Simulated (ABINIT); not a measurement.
Wanted: the native input for an ABINIT 10.8.3 (patched build) run.

| Quantity | Value |
| --- | --- |
| Task | single point |
| Functional | PBE |
| Potentials or basis | JTH PAW PBE v2.0 |
| Cutoff | 544 eV |
| k mesh | 10 × 10 × 6 |
| Occupations | fermi-dirac, width 0.05 eV |
| Spin | no spin polarisation |
| Fine-grid cutoff | 1088.46 eV |

Crystal: TiP.

```
CELL_PARAMETERS angstrom
2.15385 -1.92905 0.00000
2.15385 1.92905 0.00000
-1.97811 0.00000 4.25611
ATOMIC_POSITIONS crystal
Ti 0.00256 0.01336 0.00188
P 0.98461 0.99201 0.48322
```

The cell was built by a generator and needn't be a form met in nature.

The cell isn't the ideal one: atoms moved at random, drawn with an rms of 0.05 Å.

These files were run (other wordings do the same):

run.abi

```
pp_dirpath "./"
pseudos "Ti.GGA_PBE-JTH.xml, P.GGA_PBE-JTH.xml"

acell 5.4639869328 5.4639869328 8.8691210238
rprim
     0.7449103805    -0.6671645412     0.0000000000
     0.7449103805     0.6671645412     0.0000000000
    -0.4214730596     0.0000000000     0.9068409232
ntypat 2
znucl 22 15
natom 2
typat 1 2
xred
     0.0025570000     0.0133590000     0.0018830000
    -0.0153910000    -0.0079900000     0.4832160000
chkprim 0
chksymtnons 0
tolsym 1.0e-6

ecut 20.0
pawecutdg 40.0
pawxcdev 0

kptopt 1
ngkpt 10 10 6
nshiftk 1
shiftk 0.0 0.0 0.0

ixc 11

nband 13
occopt 3
tsmear 0.05 eV

nstep 100
tolvrs 1.0e-9

iomode 3
prtwf 0
prteig 0
prtebands 0
prtden 1
prtvha 1
prtvclmb 1
prtpot 1
```

Potentials or basis: JTH PAW PBE v2.0.

Command:

```sh
$ abinit run.abi > log 2>&1
```

Results of the run:

```yaml
Pressure: -2.2 GPa
Largest_force: 0.582 eV/Å
Band_gap_on_the_k_mesh: none (metal or under the smearing width)
Valence_electrons_inside_the_program's_atomic_spheres: Ti 10.22; P 1.56
```

Wall time 110 s on 1 thread of AMD EPYC 7R43 64-Core Processor (Zen 3) (shared host), peak memory 0.24 GiB.
